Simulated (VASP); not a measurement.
**VASP inputs for CdTe (strained wurtzite)**

INCAR

```
ISIF = 2
SIGMA = 0.02
PREC = Accurate
EDIFF = 1E-7
NBANDS = 26
ENCUT = 520
GGA = PE
IBRION = -1
LCHARG = .FALSE.
LREAL = .FALSE.
ISMEAR = -1
NELM = 120
LWAVE = .FALSE.
LASPH = .TRUE.
NSW = 0
```

KPOINTS

```
KPOINTS created by Atomic Simulation Environment
0
Gamma
6 6 4
0 0 0
```

KPOINTS_OPT

```
special points
7
Reciprocal
0.0000000000 0.0000000000 0.0000000000 1
0.5000000000 0.0000000000 0.0000000000 1
0.3333333333 0.3333333333 0.0000000000 1
0.0000000000 0.0000000000 0.5000000000 1
0.5000000000 0.0000000000 0.5000000000 1
0.3333333333 0.3333333333 0.5000000000 1
-0.0312500000 0.0000000000 0.0000000000 1
```

POSCAR

```
Cd Te
 1.0000000000000000
     4.8658137960957308    0.0000000000288674    0.0000000000000000
    -2.4329068980728654    4.2139183574892636    0.0000000000000000
     0.0000000000000000    0.0000000000000000    7.3120238646000004
 Cd  Te
   2   2
Cartesian
 -0.0000000000166666  2.8092789050024649 -0.0576954163418777
  2.4329068980395325  1.4046394525156660  3.5983165159581225
 -0.0000000000166666  2.8092789050024649  2.7997043655668770
  2.4329068980395325  1.4046394525156660  6.4557162978668776
```

VASP ran with the recommended PBE PAW datasets (36 valence electrons in the cell).

Estimate the main results of this run.

gap between bands v and c 0.43 eV; least direct gap 0.44 eV; pressure -0.9 GPa; largest force 0.01 eV/Å.

Band v is the last that the valence electrons fill when counted band by band, and c is the next. Levels in eV from the top of v:

```csv
point,v−1,v,c,c+1
Γ,-0.19,-0.01,0.43,0.87
M,-1.20,-0.78,2.05,2.55
K,-1.70,-1.49,3.70,3.70
A,-0.61,-0.61,1.53,1.53
L,-1.04,-1.04,2.26,2.26
H,-0.80,-0.80,3.01,3.01
```

The PBE single point behind this (4 atoms in its input) took 87 s (wall time) on one MPI rank of Intel Xeon Platinum 8488C. Command: `mpirun -np 1 vasp_std`. The host was shared, so the time is rough.
